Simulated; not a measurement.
# ZrIr (Pm-3m): cell relaxations under several functionals in Python

Wanted for ZrIr (Pm-3m): cell relaxations under several functionals.

Computed with an electronic-structure code through its Python package. The levels of theory stand in the script.

**1. The system**

It takes space group Pm-3m (No. 221, cubic). The conventional cell has a = 3.318 Å, b = 3.318 Å, c = 3.318 Å, α = 90.00°, β = 90.00°, γ = 90.00°. Around Zr (site symmetry m-3m) lie 8 Ir at 2.87 Å. Ir (site symmetry m-3m) has 8 Zr at 2.87 Å as nearest neighbours.

The script holds or builds the structure itself.

**2. The script**

Contents of run_lattice.py:

```python
# -*- coding: utf-8 -*-
"""Relaxed cell of ZrIr under several functionals."""

import dft
from ase import Atoms
import numpy as np

def edges_and_angles(cell):
    cell = np.asarray(cell)
    a, b, c = np.linalg.norm(cell, axis=1)
    cosines = cell[1] @ cell[2] / (b * c), cell[0] @ cell[2] / (a * c), cell[0] @ cell[1] / (a * b)
    return (a, b, c, *np.degrees(np.arccos(cosines)))


def main():
    atoms = Atoms(
        ["Zr", "Ir"],
        scaled_positions=[
            [0.5, 0.5, 0.5],
            [0.0, 0.0, 0.0],
        ],
        cell=[
            [3.318, 0.0, 0.0],
            [0.0, 3.318, 0.0],
            [0.0, 0.0, 3.318],
        ],
        pbc=True,
    )
    xtal = dft.Crystal.from_ase(atoms)

    model = (
        xtal.calculation()
        .kpoints(mesh=(6, 6, 6), center="gamma")
        .occupations(dft.OccupationsMethod.METHFESSEL_PAXTON, width=0.1)
        .scf(tolerance=1e-08)
        .relax(cell=True)
    )

    levels = [("blyp", "d3bj"), ("pbesol", "d3bj"), ("lda", "none")]
    print("level            a       b       c    alpha   beta  gamma  V/atom  steps")
    for name, dispersion in levels:
        seen = []
        run = model.functional(name, dispersion=dispersion).session().plan()
        res = run.execute(on_event=lambda e: seen.append(e) if e["event"] == "relax_step" else None)
        cell = res.lattice.cell_ang
        label = name if dispersion == "none" else f"{name}+{dispersion}"
        print("{:13s} {:7.4f} {:7.4f} {:7.4f} {:6.2f} {:6.2f} {:6.2f}".format(label, *edges_and_angles(cell)), f"{abs(np.linalg.det(cell)) / len(res.lattice.sites):7.3f} {len(seen):5d}")


if __name__ == "__main__":
    main()
```

**3. The input behind the calls**

The engine receives this input (first run):

```yaml
crystal:
  lattice:
    - [3.318, 0.0, 0.0]
    - [0.0, 3.318, 0.0]
    - [0.0, 0.0, 3.318]
  atoms:
    - { symbol: Zr, position: [0.5, 0.5, 0.5] }
    - { symbol: Ir, position: [0.0, 0.0, 0.0] }
kpoints:
  mp_grid:
    grid: [6, 6, 6]
    shift: [0.0, 0.0, 0.0]
hamiltonian:
  xc: blyp
  dispersion: d3bj
scf:
  convergence:
    dr2_threshold: 1.0e-08
  occupations:
    method: methfessel_paxton
    width: 0.1
relax:
  cell: {}
```

**4. The run**

Started as:

```sh
$ python run_lattice.py
```

Output:

```text
level            a       b       c    alpha   beta  gamma  V/atom  steps
DeckWarning: basis.ecutwfc = 420 eV, auto-derived from the records' recommended cutoffs: set by Zr (normal level)
DeckWarning: relax.cell: scf.convergence.dr2_threshold = 1e-8 eV is looser than the 2e-10 eV advised for a relaxation that steers and ends on the stress (1e-10 eV for each atom of the cell: 2). What an SCF threshold leaves in a stress goes as its square root, and in the free energy as the threshold itself, and one [...]
blyp+d3bj      3.2748  3.2748  3.2748  90.00  90.00  90.00  17.561     5
pbesol+d3bj    3.2416  3.2416  3.2416  90.00  90.00  90.00  17.032     6
lda            3.2517  3.2517  3.2517  90.00  90.00  90.00  17.192     6
```

(Warnings from the package without file and line, shortened.)

Wall time 7.8 s (1 thread of Intel Xeon 6975P-C (Granite Rapids), shared host); peak memory 0.43 GiB.

**5. What changed from run to run**

The engine's inputs for the other runs:

Run 2, against run 1:

```diff
@@ -14 +14 @@
-  xc: blyp
+  xc: pbesol
```

Run 3, against run 1:

```diff
@@ -14,2 +14,2 @@
-  xc: blyp
-  dispersion: d3bj
+  xc: lda
+  dispersion: none
```

**6. The engine's runs**

The 3 runs, in the order started:

```
run  functional  dispersion  energy (eV/atom)  final volume (Å³/atom)  pressure (GPa)  SCF cycles in all  CPU time (s)
  1        blyp        d3bj        -8080.9983                   17.56            0.00                 29           2.2
  2      pbesol        d3bj        -7965.2790                   17.03            0.01                 32           2.4
  3         lda        none        -7871.2070                   17.19            0.01                 32           2.2
```

Energies are free energies F = E - TS of the smeared occupations. Totals hang on method, basis and potentials, so only like runs compare.

**7. How the relaxation of run 1 went**

Relaxation path:

```csv
step,E - E(step 1) (eV/cell),largest force component (eV/Å),pressure (GPa),volume (Å³)
1,0.0000,0.0000,-7.45,36.53
2,0.2702,0.0000,29.00,31.44
3,-0.0335,0.0000,-1.41,35.36
4,-0.0346,0.0000,-0.01,35.12
5,-0.0341,0.0000,0.00,35.12
```

Step 1 is the start. Step 5 repeats the geometry before it on a plane-wave basis chosen anew for that cell, so its energy need not be comparable with the rows above. Step 2 was tried and not accepted.

|  | before | after | change |
| --- | --- | --- | --- |
| a (Å) | 3.318 | 3.275 | -1.3 % |
| b (Å) | 3.318 | 3.275 | -1.3 % |
| c (Å) | 3.318 | 3.275 | -1.3 % |
| volume (Å³/atom) | 18.26 | 17.56 | -3.9 % |
| shortest distance (Å) | 2.873 | 2.836 | -1.3 % |
| space group (0.01 Å) | Pm-3m | Pm-3m | same |

Forces and stress were held to the start's 48 operations: a distortion of lower symmetry was not tested.

**8. Path of the relaxation of run 3**

Step by step:

```
step  E - E(step 1) (eV/cell)  largest force component (eV/Å)  pressure (GPa)  volume (Å³)
   1                   0.0000                          0.0000          -11.75        36.53
   2                   0.1221                          0.0000           24.04        31.44
   3                  -0.0824                          0.0000           -1.95        34.69
   4                  -0.0843                          0.0000            0.27        34.34
   5                  -0.0843                          0.0000            0.00        34.38
   6                  -0.0838                          0.0000            0.01        34.38
```

Step 1 is the start. Step 6 repeats the geometry before it on a plane-wave basis chosen anew for that cell, so its energy need not be comparable with the rows above. Step 2 was tried and not accepted.

|  | before | after | change |
| --- | --- | --- | --- |
| a (Å) | 3.318 | 3.252 | -2.0 % |
| b (Å) | 3.318 | 3.252 | -2.0 % |
| c (Å) | 3.318 | 3.252 | -2.0 % |
| volume (Å³/atom) | 18.26 | 17.19 | -5.9 % |
| shortest distance (Å) | 2.873 | 2.816 | -2.0 % |
| space group (0.01 Å) | Pm-3m | Pm-3m | same |

Forces and stress were held to the start's 48 operations: a distortion of lower symmetry was not tested.

**9. Results**

```
      quantity                                             value
 runs compared                                                 3
relaxed volume  17.03 (pbesol d3bj) to 17.56 Å³/atom (blyp d3bj)
```

From smallest to largest: PBEsol+D3BJ (17.03 Å³ an atom, -6.7 % against the start), LDA (17.19 Å³ an atom, -5.9 % against the start) and BLYP+D3BJ (17.56 Å³ an atom, -3.9 % against the start). The spread is 3.1 % in volume. In run 1, over 2 moves the cell shrank by 3.9 % in volume, and the space group stayed Pm-3m. In run 3, the volume shrank by 5.9 % over 3 moves, and the space group stayed Pm-3m. Caveats:
- Forces vanish by symmetry, so the ions can't move, and the end may be a saddle.
- BLYP and dispersion corrections can be off by several per cent in the lattices of metals, and by several GPa in the pressure at a fixed cell.
- For a metal this k-point mesh is coarse: on a finer one energies can move by several to tens of meV an atom and pressures by half a GPa or more, differences at one mesh by less.
- Spin-orbit coupling, which matters for elements this heavy, is left out.
